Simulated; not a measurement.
Input file:

```yaml
crystal:
  lattice:
    - [4.3494404817, 0.0, 0.0]
    - [-2.1747202409, 3.7667259494, 0.0]
    - [0.0, 0.0, 28.0]
  atoms:
    - { symbol: Zn, position: [0.3333333333, 0.6666666667, 0.5046207176] }
    - { symbol: Se, position: [0.6666666667, 0.3333333333, 0.4953792824] }
  periodic: [true, true, false]
basis:
  ecutwfc: 420
kpoints:
  mp_grid: { grid: [9, 9, 1] }
  band_path:
    path:
      - [0, 0, 0]
      - [0.5, 0, 0]
      - [0.333333333333, 0.333333333333, 0]
      - [0, 0, 0]
    npoints: 8
hamiltonian:
  xc: pbe
  dispersion: d3bj
scf:
  occupations: { method: gaussian, width: 0.02 }
output:
  forces: true
  stress: true
  eigenvalues: true
relax:
  adjacent_minimum: "off"
  f_tol: 0.01
  max_steps: 40
```

It can be run as
```bash
dft run input.yaml --threads 1 --pin off --backend cpu --events-out ev --progress --plain --runs-dir out  # memory cap (--max-ram) not shown
```

All numbers below come from DFT PBE+D3(BJ), scalar-relativistic, plane waves, PAW.

Part of what the program printed, abridged (iterations and final results):

```
SCF iter   1: F=—  HF=-8789.053937 eV  |F-HF|=—  |Δ(HF+E_count)|=         —  Δρ=1.16e-3  dr2=9.10e-3  ethr=1.77e-3  ⟨swp⟩=10.2  Hψ=1525  notcnv=0
SCF iter   2: F=—  HF=-8789.052644 eV  |F-HF|=—  |Δ(HF+E_count)|=   1.29e-3  Δρ=4.62e-4  dr2=9.39e-4  ethr=3.25e-5  ⟨swp⟩=3.8  Hψ=566  notcnv=0
SCF iter   3: F=—  HF=-8789.052729 eV  |F-HF|=—  |Δ(HF+E_count)|=   8.50e-5  Δρ=2.60e-4  dr2=2.67e-4  ethr=3.35e-6  ⟨swp⟩=3.0  Hψ=414  notcnv=0
SCF iter   4: F=—  HF=-8789.052772 eV  |F-HF|=—  |Δ(HF+E_count)|=   4.28e-5  Δρ=7.50e-5  dr2=2.33e-5  ethr=9.52e-7  ⟨swp⟩=2.7  Hψ=385  notcnv=0
SCF iter   5: F=—  HF=-8789.052797 eV  |F-HF|=—  |Δ(HF+E_count)|=   2.55e-5  Δρ=2.32e-5  dr2=3.30e-6  ethr=8.33e-8  ⟨swp⟩=2.8  Hψ=399  notcnv=0
SCF iter   6: F=-8789.052802 eV  HF=-8789.052802 eV  |F-HF|=1.54e-7  |Δ(HF+E_count)|=   4.45e-6  Δρ=7.26e-6  dr2=3.48e-7  ethr=8.93e-9  ⟨swp⟩=12.8  Hψ=1168  notcnv=0
SCF iter   7: F=-8789.052802 eV  HF=-8789.052802 eV  |F-HF|=5.35e-8  |Δ(HF+E_count)|=   2.60e-7  Δρ=1.76e-6  dr2=1.90e-8  ethr=1.24e-9  ⟨swp⟩=2.5  Hψ=804  notcnv=0
SCF 1 converged in 7 iterations: F = -8789.052802 eV  dr2 = 1.90e-8
relax step   1: F+E_penalty+E_count = -8789.05280208 eV  Δ(F+E_penalty+E_count) = +0.000e0 eV  max|allowed force component| = 1.622e-1 eV/Å  Δτ_max = 0.0000 Å  (7 SCF iters, dr2 threshold 2.50e-6 eV, accepted)
Initial density: handed on by an earlier stage of this run
Initial wavefunctions: those handed on with the density
SCF iter   1: F=—  HF=-8789.065266 eV  |F-HF|=—  |Δ(HF+E_count)|=         —  Δρ=7.57e-4  dr2=4.53e-3  ethr=1.61e-5  ⟨swp⟩=3.0  Hψ=1043  notcnv=0
SCF iter   2: F=—  HF=-8789.064273 eV  |F-HF|=—  |Δ(HF+E_count)|=   9.93e-4  Δρ=3.89e-4  dr2=5.41e-4  ethr=1.61e-5  ⟨swp⟩=3.1  Hψ=354  notcnv=0
SCF iter   3: F=—  HF=-8789.064220 eV  |F-HF|=—  |Δ(HF+E_count)|=   5.24e-5  Δρ=1.68e-4  dr2=1.24e-4  ethr=1.93e-6  ⟨swp⟩=2.9  Hψ=407  notcnv=0
SCF iter   4: F=—  HF=-8789.064223 eV  |F-HF|=—  |Δ(HF+E_count)|=   2.87e-6  Δρ=3.37e-5  dr2=4.12e-6  ethr=4.44e-7  ⟨swp⟩=2.9  Hψ=366  notcnv=0
SCF iter   5: F=-8789.064224 eV  HF=-8789.064224 eV  |F-HF|=5.72e-7  |Δ(HF+E_count)|=   1.00e-6  Δρ=1.51e-5  dr2=7.31e-7  ethr=5.87e-9  ⟨swp⟩=10.8  Hψ=1236  notcnv=0
SCF iter   6: F=-8789.064224 eV  HF=-8789.064224 eV  |F-HF|=3.16e-7  |Δ(HF+E_count)|=   9.37e-8  Δρ=7.23e-6  dr2=3.02e-7  ethr=2.61e-9  ⟨swp⟩=4.2  Hψ=860  notcnv=0
SCF 2 converged in 6 iterations: F = -8789.064224 eV  dr2 = 3.02e-7
relax step   2: F+E_penalty+E_count = -8789.06422389 eV  Δ(F+E_penalty+E_count) = -1.142e-2 eV  max|allowed force component| = 8.407e-2 eV/Å  Δτ_max = 0.0473 Å  (6 SCF iters, dr2 threshold 1.64e-6 eV, accepted)
SCF iter   1: F=—  HF=-8789.072874 eV  |F-HF|=—  |Δ(HF+E_count)|=         —  Δρ=1.15e-3  dr2=1.02e-2  ethr=3.83e-4  ⟨swp⟩=5.0  Hψ=778  notcnv=0
SCF iter   2: F=—  HF=-8789.070636 eV  |F-HF|=—  |Δ(HF+E_count)|=   2.24e-3  Δρ=5.79e-4  dr2=1.17e-3  ethr=3.63e-5  ⟨swp⟩=3.7  Hψ=459  notcnv=0
SCF iter   3: F=—  HF=-8789.070454 eV  |F-HF|=—  |Δ(HF+E_count)|=   1.82e-4  Δρ=2.60e-4  dr2=2.71e-4  ethr=4.17e-6  ⟨swp⟩=3.3  Hψ=428  notcnv=0
SCF iter   4: F=—  HF=-8789.070501 eV  |F-HF|=—  |Δ(HF+E_count)|=   4.73e-5  Δρ=4.87e-5  dr2=8.66e-6  ethr=9.68e-7  ⟨swp⟩=2.6  Hψ=372  notcnv=0
SCF iter   5: F=—  HF=-8789.070504 eV  |F-HF|=—  |Δ(HF+E_count)|=   2.69e-6  Δρ=3.31e-5  dr2=3.00e-6  ethr=3.09e-8  ⟨swp⟩=3.4  Hψ=461  notcnv=0
SCF iter   6: F=-8789.070503 eV  HF=-8789.070503 eV  |F-HF|=2.59e-7  |Δ(HF+E_count)|=   9.90e-7  Δρ=6.31e-6  dr2=2.09e-7  ethr=1.58e-9  ⟨swp⟩=9.5  Hψ=1276  notcnv=0
SCF iter   7: F=-8789.070503 eV  HF=-8789.070503 eV  |F-HF|=8.39e-9  |Δ(HF+E_count)|=   7.83e-8  Δρ=1.56e-6  dr2=1.35e-8  ethr=7.47e-10  ⟨swp⟩=2.5  Hψ=809  notcnv=0
SCF iter   8: F=-8789.070503 eV  HF=-8789.070503 eV  |F-HF|=5.47e-9  |Δ(HF+E_count)|=   8.75e-9  Δρ=6.88e-7  dr2=1.67e-9  ethr=4.83e-11  ⟨swp⟩=2.1  Hψ=700  notcnv=0
SCF 3 converged in 8 iterations: F = -8789.070503 eV  dr2 = 1.67e-9
relax step   3: F+E_penalty+E_count = -8789.07050294 eV  Δ(F+E_penalty+E_count) = -6.279e-3 eV  max|allowed force component| = 8.001e-3 eV/Å  Δτ_max = 0.0728 Å  (8 SCF iters, dr2 threshold 4.42e-7 eV, accepted)
SCF iter   1: F=—  HF=-8789.070516 eV  |F-HF|=—  |Δ(HF+E_count)|=         —  Δρ=7.10e-7  dr2=1.72e-9  ethr=6.16e-12  ⟨swp⟩=1.0  Hψ=720  notcnv=0
SCF iter   2: F=-8789.070503 eV  HF=-8789.070503 eV  |F-HF|=2.42e-9  |Δ(HF+E_count)|=   1.33e-5  Δρ=3.78e-7  dr2=5.50e-10  ethr=6.13e-12  ⟨swp⟩=5.7  Hψ=818  notcnv=0
SCF 4 converged in 2 iterations: F = -8789.070503 eV  dr2 = 5.50e-10
relax step   4: F+E_penalty+E_count = -8789.07050294 eV  Δ(F+E_penalty+E_count) = -3.147e-10 eV  max|allowed force component| = 8.006e-3 eV/Å  Δτ_max = 0.0000 Å  (2 SCF iters, accepted)
SCF converged after 2 iterations
Free energy (F): -8789.070503 eV
Harris-Foulkes:  -8789.070503 eV  (|F-HF|=2.42e-9)
Internal energy: -8789.070503 eV  (E = F + TS)
E sigma→0 (E₀):  -8789.070503 eV
Fermi energy:    -5.557021 eV
--- Per-component energies (eV) ---
  E_band       = -721.367891
  E_kinetic    = 245.765222
  E_local      = -32256.792389  (includes V_loc(G=0)·N_el)
  E_nonlocal   = 19.671143
  E_hartree    = 15798.781743
  E_xc         = -238.544028
  E_vxc        = -146.213402  (∫ρ·V_xc dr)
  E_paw        = -3741.094371  (= ΣΔE_a)
  E_vpaw       = -181.360684  (= ΣTr[D̂ρ^β])
  E_aug_tail   = -0.000942  (compensation charges beyond the density's cutoff)
  E_ewald      = 11383.372336
  E_disp       = -0.229217  (pairwise vdW)
  E_smearing   =  0.000000  (= −TS)
--- Forces (eV/Å), atoms counted from 1 ---
  atom   1  Zn     0.00000000     0.00000000    -0.00800171
  atom   2  Se     0.00000000     0.00000000     0.00800936
--- 2D stress c σ (N/m, compression-positive) ---
       -3.480353       0.000000       0.000000
        0.000000      -3.480353       0.000000
        0.000000       0.000000       0.000000
  P = ½ c Tr σ = -3.4804 N/m
--- Band table (eV; the first three rows and the last of 12) ---
  k-point 0: bands = ["-52.2623", "-52.2623", "-52.1291", "-52.1291", "-52.0885", "-17.6659", "-12.1506", "-12.1506", "-11.9070", "-11.9070", "-11.8577", "-6.9553", "-6.2906", "-6.2906", "-5.1762", "-0.6528 (-0.6531°)", "-0.5051", "0.1929"]
  k-point 1: bands = ["-52.2623", "-52.2623", "-52.1291", "-52.1291", "-52.0885", "-17.6247", "-12.1478", "-12.1336", "-11.9134", "-11.9077", "-11.8520", "-7.1640", "-6.8695", "-6.4306", "-4.3125", "-0.5630 (-0.5633°)", "-0.4928", "0.0471"]
  k-point 2: bands = ["-52.2623", "-52.2623", "-52.1291", "-52.1291", "-52.0884", "-17.5166", "-12.1324", "-12.0891", "-11.9292", "-11.9094", "-11.8357", "-8.2905", "-6.7525", "-6.6380", "-3.3700", "-0.6768 (-0.6768°)", "-0.3713", "0.2893"]
  k-point 11: bands = ["-52.2623", "-52.2623", "-52.1291", "-52.1291", "-52.0884", "-17.2335", "-12.0710", "-11.9671", "-11.9563", "-11.9222", "-11.7063", "-9.6951", "-8.3098", "-5.9382", "-1.5577", "-0.9580", "1.1554", "1.5773"]
  ° read free of the cell's end (the report's vacuum.weakly_bound_levels)
--- Relaxed structure (4 steps of the walk, 4 accepted, 0 SCFs on fresh bases) ---
  F+E_penalty+E_count = -8789.07050294 eV   max|allowed force component| = 8.006e-3 eV/Å
  cell:  # Å, volume = 458.7282 Å³
    - [4.34944048, 0.0, 0.0]
    - [-2.17472024, 3.76672594, 0.0]
    - [0.0, 0.0, 28.0]
  atoms:
    - { symbol: Zn, position: [0.33333333, 0.66666666, 0.50033170] }
    - { symbol: Se, position: [0.66666666, 0.33333333, 0.49966829] }
```

The relaxation met its thresholds.

Run time: the PBE+D3(BJ) relaxation behind this (2 atoms in its input) needed 42 s on one thread (processor not recorded). The program was a development build.
